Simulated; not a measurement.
The calculation used DFT PBE, scalar-relativistic, plane waves, PAW. All cells share a 420 eV cutoff and Γ-centred k meshes spaced at most about 0.3 Å⁻¹ (about 0.25 or finer for metals, 2π included). No spin polarisation.

All energies are static (0 K, no zero-point motion).

Compare these two cells of Sc3TiSe, each relaxed at this level.

A.

```xyz
5
Lattice="6.0545 0.0000 0.0000 -3.0272 5.2433 0.0000 0.0000 0.0000 4.7253" Properties=species:S:1:pos:R:3 pbc="T T T"
Sc    3.0272    0.0000    0.0000
Sc   -1.5136    2.6217    0.0000
Sc    1.5136    2.6217    0.0000
Ti    0.0000    0.0000    0.0000
Se    0.0000    0.0000    2.3627
```

B.

```xyz
5
Lattice="5.0160 0.0000 0.0000 0.0000 5.0160 0.0000 0.0000 0.0000 5.0160" Properties=species:S:1:pos:R:3 pbc="T T T"
Sc    0.0000    0.0000    2.5080
Sc    2.5080    0.0000    0.0000
Sc    0.0000    2.5080    0.0000
Ti    0.0000    0.0000    0.0000
Se    2.5080    2.5080    2.5080
```

Question: Which would you expect to be lower, and how large is the difference?

Answer: A is lower, by 12 meV/atom. A has space group P6/mmm (No. 191), 30.0 Å³/atom and no gap on its mesh; B has the antiperovskite type, space group Pm-3m (No. 221), 25.2 Å³/atom and no gap. Counting Sc or Ti atoms around Se (for each partner element, those within 1.25 times its shortest distance or 1.15 times the sum of covalent radii, where it is the nearest in units of that sum or under 1.3; the shortest distance is added where it is long for a bond), A has Se 2 and B has Se 12 from 3.5 Å. The lower one is the more open, so pressure narrows the difference. Even the lower one lies +0.44 eV/atom against the reference forms of the elements (uncorrected), so neither is stable at this level. In A, Sc is surrounded by 4 Sc at 3.03 Å and 2 Ti at 3.03 Å; Ti is surrounded by 2 Se at 2.36 Å and 6 Sc at 3.03 Å; around Se lie 2 Ti at 2.36 Å. In B, Sc is surrounded by 2 Ti at 2.51 Å, 4 Se at 3.55 Å and 8 Sc at 3.55 Å; Ti is surrounded by 6 Sc at 2.51 Å; around Se lie 12 Sc at 3.55 Å. Both come from invented guesses. The lowest form computed isn't among them: it has the antiperovskite type, space group Pm-3m (No. 221), 24.8 Å³/atom and lies 0.56 eV/atom below the best shown.

The k mesh leaves some 4 meV/atom of noise in the energy of each metallic cell. Cells relaxed within their symmetry can be saddle points. Some structure types and database cells were kept out of the candidates from the start, so a known form may be missing.
